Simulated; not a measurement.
Choice of functional: SnO

```
CELL_PARAMETERS angstrom
0.00000 2.73759 2.73759
2.73759 0.00000 2.73759
2.73759 2.73759 0.00000
ATOMIC_POSITIONS crystal
Sn 0.00000 0.00000 0.00000
O 0.25000 0.25000 0.25000
```

Atoms are numbered in the order listed.

The cell was built from the zincblende type and relaxed in the same program, and has space group F-43m; it needn't be a known or the stable phase.

No spin–orbit coupling, which matters for the heavy atoms here.

One fixed cell is solved with several functionals by all-electron LAPW, scalar-relativistically. A positive pressure means that the functional wants a larger cell.

Numerical set-up: a Γ-centred 12×12×12 k mesh, Fermi–Dirac smearing of 0.08 eV, basis error target 1 meV/atom, no spin polarisation.

| setting | P (GPa) | lowest level at Γ above −25 eV, from the valence-band top or, without a gap, the Fermi level (eV) |
| --- | --- | --- |
| PBE | ? | -21.69 |
| LDA | -5.31 | -21.46 |
| PBEsol | ? | -21.57 |
| r²SCAN | -2.33 | -22.54 |

**Question.** What belongs in the row "PBE", column "P (GPa)"?

**Answer.** 0.03.

**Question.** Give the missing entry: row "PBEsol", column "P (GPa)".

**Answer.** -3.34.

Cost: 4 timed runs behind this (inputs of 2 atoms) needed 16 to 34 s of wall time each, on one thread of AMD EPYC 9B14 (Zen 4) or Arm Neoverse V1. Launch command: `dft run input.yaml --threads 1 --pin off --max-ram 2048MiB --backend cpu --events-out ev --progress --plain --runs-dir out`. The hosts were shared, and the program was a development build.
